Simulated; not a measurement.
Level of theory: DFT PBE, scalar-relativistic, plane waves, PAW. Settings: cutoff 420 eV, Γ-centred meshes spaced at most about 0.3 Å⁻¹ (2π included), Gaussian smearing. No spin polarisation in the final relaxations.

These are static total energies at zero pressure. All come from trial cells, and lower structures may exist.

Task: Which of these relaxed structures of MgZn₂S₃ is the lowest in energy?
A.

Space group P31m (No. 157). a = 6.776 Å, b = 6.776 Å, c = 6.382 Å, α = 90.00°, β = 90.00°, γ = 120.00°
```json
{"atom": "Mg", "site": "2b", "symmetry": "3..", "x": "0.6667", "y": "0.3333", "z": "0.9985"}
{"atom": "Zn", "site": "3c", "symmetry": "..m", "x": "0.3301", "y": "0.0000", "z": "0.5002"}
{"atom": "Zn", "site": "1a", "symmetry": "3.m", "x": "0.0000", "y": "0.0000", "z": "0.9996"}
{"atom": "S", "site": "1a", "symmetry": "3.m", "x": "0.0000", "y": "0.0000", "z": "0.3717"}
{"atom": "S", "site": "2b", "symmetry": "3..", "x": "0.6667", "y": "0.3333", "z": "0.3856"}
{"atom": "S", "site": "3c", "symmetry": "..m", "x": "0.3231", "y": "0.0000", "z": "0.8699"}
```

B.

Space group I4/mmm (No. 139). a = 3.643 Å, b = 3.643 Å, c = 15.434 Å, α = 90.00°, β = 90.00°, γ = 90.00°
```csv
atom,site,symmetry,x,y,z
Mg,2b,4/mmm,0.5000,0.5000,0.0000
Zn,4e,4mm,0.5000,0.5000,0.3319
S,2a,4/mmm,0.0000,0.0000,0.0000
S,4e,4mm,0.5000,0.5000,0.1693
```

Result: A. It has Mg and Zn ordered on wurtzite sites, space group P31m (No. 157); the next, B, with Mg and Zn ordered on rock salt sites, space group I4/mmm (No. 139), lies 206 meV/atom higher. Counting S atoms around Mg and Zn (those within 1.25 times the shortest such distance or 1.15 times the sum of covalent radii, 1.27 where that leaves under three), the lowest has Mg 4, Zn 4 and the next has Mg 6, Zn 6.

Cells relaxed within their symmetry can be saddle points. Some candidate types were left out of the draw beforehand, so a known form may be missing.

Of two of the runs behind this (PBE cell relaxation; inputs of 6 to 12 atoms), the shorter needed 1.8 min of wall time and the longer 4.5 min, on one thread of Arm Neoverse V1. Launch command: `dft run input.yaml --threads 1 --pin off --max-ram 2560MiB --backend cpu --events-out ev --progress --plain --runs-dir out`. The hosts were shared with other jobs. The program was a development build.
